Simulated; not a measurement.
WSTe as a Janus 2H monolayer, relaxed with r2SCAN. In-plane lattice: a = 3.362 Å, b = 3.362 Å, γ = 120.0°; thickness between the outer nuclei 3.36 Å. W has 3 S at 2.44 Å and 3 Te at 2.71 Å; S has 3 W at 2.44 Å; Te has 3 W at 2.71 Å.

The axes x, y and z are those of this cell:
```xyz
3
Lattice="3.3623 0.0000 0.0000 -1.6812 2.9119 0.0000 0.0000 0.0000 31.2656" Properties=species:S:1:pos:R:3 pbc="T T F"
W     0.0000    1.9413    9.1398
S     1.6812    0.9706   10.6106
Te    1.6812    0.9706    7.2497
```
Two periodic directions, a and b.

Unstrained: PBE gives an indirect gap of 1.171 eV, from Γ to K; the least direct gap is 1.526 eV at K. r2SCAN gives an indirect gap of 1.258 eV, from Γ to K; the least direct gap is 1.628 eV at K. The HSE06 gap is indirect, 1.640 eV (Γ to K), below the direct gap of 1.981 eV at K. Meshes: PBE 12×12×1, r2SCAN 12×12×1, HSE06 6×6×1. Strains are changes of length per length, and xy shears are angles. After each strain the atoms were relaxed again with r2SCAN within the symmetry that the strain leaves, so tilts or polar shifts that break it weren't tested; points keep the names that they have in the unstrained zone. Spin-unpolarised throughout. Whether this structure exists isn't addressed.

Task: Estimate what uniaxial +0.5 % along y, other directions held does to the gap.

Result: PBE: the gap goes from 1.171 to 1.119 eV (-0.052 eV); with r2SCAN the top three valence levels at Γ, grouped 1+2 from the top over 1148 meV, become 1+1+1 over 1213 meV. r2SCAN: the gap goes from 1.258 to 1.205 eV (-0.053 eV). HSE06: the gap goes from 1.640 to 1.582 eV (-0.058 eV). The r2SCAN energy rises by 0.3 meV an atom.

Task: Estimate what in-plane biaxial +2.5 % does to the gap.

Result: PBE: the gap goes from 1.171 to 0.694 eV (-0.477 eV). r2SCAN: the gap goes from 1.258 to 0.764 eV (-0.494 eV). HSE06: the gap goes from 1.640 to 1.105 eV (-0.535 eV). The r2SCAN energy rises by 17.5 meV an atom.

Task: Estimate what in-plane biaxial -0.5 % does to the gap.

Result: PBE: the gap goes from 1.171 to 1.276 eV (+0.105 eV); with r2SCAN the top three valence levels at Γ, grouped 1+2 from the top over 1148 meV, become 1+2 over 1058 meV. r2SCAN: the gap goes from 1.258 to 1.367 eV (+0.109 eV). HSE06: the gap goes from 1.640 to 1.758 eV (+0.118 eV). The r2SCAN energy rises by 0.7 meV an atom.

Task: Apply xy shear, engineering strain (angle) -1.0 %. How far does the gap move, against the unstrained cell?

Result: PBE: the gap goes from 1.171 to 1.170 eV (-0.001 eV); the edges go from Γ → K to Γ → (1/3, 0.336, 0); with r2SCAN the top three valence levels at Γ, grouped 1+2 from the top over 1148 meV, become 1+1+1 over 1191 meV. r2SCAN: the gap goes from 1.258 to 1.258 eV (0.000 eV); the edges go from Γ → K to Γ → (1/3, 0.336, 0). HSE06: the gap goes from 1.640 to 1.640 eV (0.000 eV); the edges go from Γ → K to Γ → (1/3, 0.336, 0). The r2SCAN energy rises by 0.5 meV an atom.

Spin-orbit coupling is left out, which matters wherever the heavy atoms make up the band edges.

The meshes of the hybrids are coarse, so their gaps aren't converged to the digits shown.

The splittings at Γ are without spin-orbit coupling, which regroups them where it is of like size or larger.

Wall times with 3 atoms in the input: PBE single point (5 runs), 4.4 to 18 s each; r2SCAN single point (5 runs), 11 to 37 s each; HSE06 single point (5 runs), 76 s to 5.1 min each. They ran on 4 threads of Arm Neoverse V2. Launch command: `dft run input.yaml --threads 4 --pin off --max-ram 5529MiB --backend cpu --events-out ev --progress --plain --runs-dir out`. Each time covers all that its run computed. The hosts were shared with other jobs. The program was a development build.
